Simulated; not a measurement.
**Zone-centre phonons of AlGaAsN: input and output**

Method: DFT PBEsol, scalar-relativistic, plane waves, PAW.

Launched with:
```bash
dft run input.yaml --threads 2 --pin off --max-ram 6144MiB --backend cpu --events-out ev --progress --plain --runs-dir out
```

Input (bare energies are in eV):
```yaml
crystal:
  lattice:
    - [3.5615441392, 0.0, 0.0]
    - [-1.7807720696, 3.0843877012, 0.0]
    - [0.0, 0.0, 5.9895035164]
  atoms:
    - { symbol: Al, position: [0.0, 0.0, 0.9404196705] }
    - { symbol: Ga, position: [0.6666666667, 0.3333333333, 0.5385293794] }
    - { symbol: As, position: [0.6666666667, 0.3333333333, 0.1309600372] }
    - { symbol: "N", position: [0.0, 0.0, 0.6264909231] }
basis:
  ecutwfc: 420
kpoints:
  mp_grid: { grid: [12, 12, 8] }
hamiltonian:
  xc: pbesol
scf:
  occupations: { method: fermi_dirac, width: 0.15 }
output:
  eigenvalues: true
phonons:
  method: dfpt
  eigenvectors: true
```

The end of the output:
```
--- Phonons (Γ-DFPT): 8 representative perturbations + reference, on 320 of 1152 k-points (Σ response iterations 28) ---
  k mesh reduced under 2 symmetry operations, with k and −k counted as one. Each operation leaves every solved perturbation unchanged. A smaller set is not used because it would not reduce the number of displacements ...
  ASR residual: 2.569e-4 → 0.000e0 eV/Å²; symmetrization residual: 8.368e-5 eV/Å²
  ASR residual per site (eV/Å²): 6.81e-5 6.90e-5 5.74e-5 2.57e-4
  Γ frequencies (cm⁻¹): 0.00 0.00 0.00 85.87 85.87 243.78 322.85 322.85 348.79 372.92 372.92 658.11
  non-analytic LO–TO correction: not included (Born effective charges unavailable; polar crystals: no LO–TO splitting at Γ)
```

The run took 3.2 min on 2 threads of Intel(R) Xeon(R) Platinum 8259CL CPU @ 2.50GHz (Skylake/Cascade Lake), on a shared host, peak memory 1.8 GiB.

The cell was built by swapping an element in a database structure (itself possibly hypothetical) and relaxing; it need not be the stable form of this composition. In a metal, frequencies and elastic constants depend on the k mesh and the smearing, soft modes and shear constants most. A semilocal functional can close a gap that the real compound has.